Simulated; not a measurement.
# Infrared modes and screening in Sr₂TiGeO₆ (cubic perovskite sites, P4/mmm)

Perturbation theory with PBEsol on the PBEsol cell, ground state and force constants on a 6×6×4 mesh. Simulation only: spin-unpolarised, and no claim that this is the phase found in nature.

The symmetry is P4/mmm (No. 123, tetragonal); conventional cell a = 3.863 Å, c = 7.638 Å, 11.40 Å³ an atom. Around Sr lie 12 O at 2.69–2.74 Å; around Ge lie 6 O at 1.86–1.93 Å; around O lie 2 Ge at 1.93 Å and 4 Sr at 2.69 Å; around O lie 1 Ge at 1.86 Å and 1 Ti at 1.95 Å and 4 Sr at 2.73 Å; around Ti lie 6 O at 1.93–1.95 Å; around O lie 2 Ti at 1.93 Å and 4 Sr at 2.74 Å.

```yaml
crystal:
  lattice:
    - [3.86335, 0.00000, 0.00000]
    - [0.00000, 3.86335, 0.00000]
    - [0.00000, 0.00000, 7.63799]
  atoms:
    - { symbol: Sr, position: [0.00000, 0.00000, 0.75437] }
    - { symbol: Ge, position: [0.50000, 0.50000, 0.00000] }
    - { symbol: O, position: [0.00000, 0.50000, 0.00000] }
    - { symbol: O, position: [0.50000, 0.00000, 0.00000] }
    - { symbol: O, position: [0.50000, 0.50000, 0.75584] }
    - { symbol: Sr, position: [0.00000, 0.00000, 0.24563] }
    - { symbol: Ti, position: [0.50000, 0.50000, 0.50000] }
    - { symbol: O, position: [0.00000, 0.50000, 0.50000] }
    - { symbol: O, position: [0.50000, 0.00000, 0.50000] }
    - { symbol: O, position: [0.50000, 0.50000, 0.24416] }
```

Optical modes without the longitudinal term:
```json
{"ω (cm⁻¹)": "92", "degeneracy": "2", "IR intensity, summed over the level ((D/Å)²/amu)": "147.70"}
{"ω (cm⁻¹)": "114", "degeneracy": "2", "IR intensity, summed over the level ((D/Å)²/amu)": "0.00"}
{"ω (cm⁻¹)": "152", "degeneracy": "1", "IR intensity, summed over the level ((D/Å)²/amu)": "13.82"}
{"ω (cm⁻¹)": "158", "degeneracy": "2", "IR intensity, summed over the level ((D/Å)²/amu)": "5.48"}
{"ω (cm⁻¹)": "166", "degeneracy": "2", "IR intensity, summed over the level ((D/Å)²/amu)": "6.37"}
{"ω (cm⁻¹)": "179", "degeneracy": "1", "IR intensity, summed over the level ((D/Å)²/amu)": "0.00"}
{"ω (cm⁻¹)": "231", "degeneracy": "1", "IR intensity, summed over the level ((D/Å)²/amu)": "45.03"}
{"ω (cm⁻¹)": "246", "degeneracy": "2", "IR intensity, summed over the level ((D/Å)²/amu)": "41.93"}
{"ω (cm⁻¹)": "251", "degeneracy": "1", "IR intensity, summed over the level ((D/Å)²/amu)": "0.00"}
{"ω (cm⁻¹)": "266", "degeneracy": "2", "IR intensity, summed over the level ((D/Å)²/amu)": "0.01"}
{"ω (cm⁻¹)": "293", "degeneracy": "1", "IR intensity, summed over the level ((D/Å)²/amu)": "9.81"}
{"ω (cm⁻¹)": "293", "degeneracy": "1", "IR intensity, summed over the level ((D/Å)²/amu)": "0.00"}
{"ω (cm⁻¹)": "322", "degeneracy": "2", "IR intensity, summed over the level ((D/Å)²/amu)": "0.00"}
{"ω (cm⁻¹)": "497", "degeneracy": "1", "IR intensity, summed over the level ((D/Å)²/amu)": "1.43"}
{"ω (cm⁻¹)": "527", "degeneracy": "2", "IR intensity, summed over the level ((D/Å)²/amu)": "24.37"}
{"ω (cm⁻¹)": "574", "degeneracy": "2", "IR intensity, summed over the level ((D/Å)²/amu)": "26.08"}
{"ω (cm⁻¹)": "610", "degeneracy": "1", "IR intensity, summed over the level ((D/Å)²/amu)": "34.48"}
{"ω (cm⁻¹)": "745", "degeneracy": "1", "IR intensity, summed over the level ((D/Å)²/amu)": "0.00"}
```

All optical modes at Γ are real, from 92 to 745 cm⁻¹ without the longitudinal term; this says nothing of other wave vectors. With the long-range field the highest mode reaches 775 cm⁻¹. Of the real levels 12 are infrared active, the strongest at 92 cm⁻¹.

ε∞: 5.45 along x and y, 5.24 along z. With the ions relaxed, ε⁰ is 180 along x and y, 36 along z. Born charges, averaged over directions: Sr +2.57, Ge +4.76, O -3.20 to -2.48, Ti +6.92 e. The program notes that the ground state's band table doesn't vouch for all the bands that the response reads.

For comparison, on the r2SCAN cell the mean ε∞ is 4.86 with r2SCAN (ground state on 6×6×4; least gap 2.21 eV).

The runs are scalar-relativistic, without spin-orbit coupling.

Run times: 7 timed runs behind this took 9.2 s to 2.6 min of wall time each (median 32 s), on 2 threads of AMD EPYC 7R13 (Zen 3), plus one NVIDIA H100 GPU for 2 of the runs. For example: PBE band structure (10 atoms), 9.2 s on 2 threads; r2SCAN single point (10 atoms), 10 s on 2 threads; PBEsol relaxation (10 atoms), 30 s on 2 threads; PBE relaxation (10 atoms), 32 s on 2 threads; r2SCAN relaxation (10 atoms), 48 s on 2 threads; PBEsol phonon run, 2.6 min on one NVIDIA H100 GPU, with 2 threads. Each time covers all that its run computed. The hosts were shared, so the times are rough. The program was a development build.
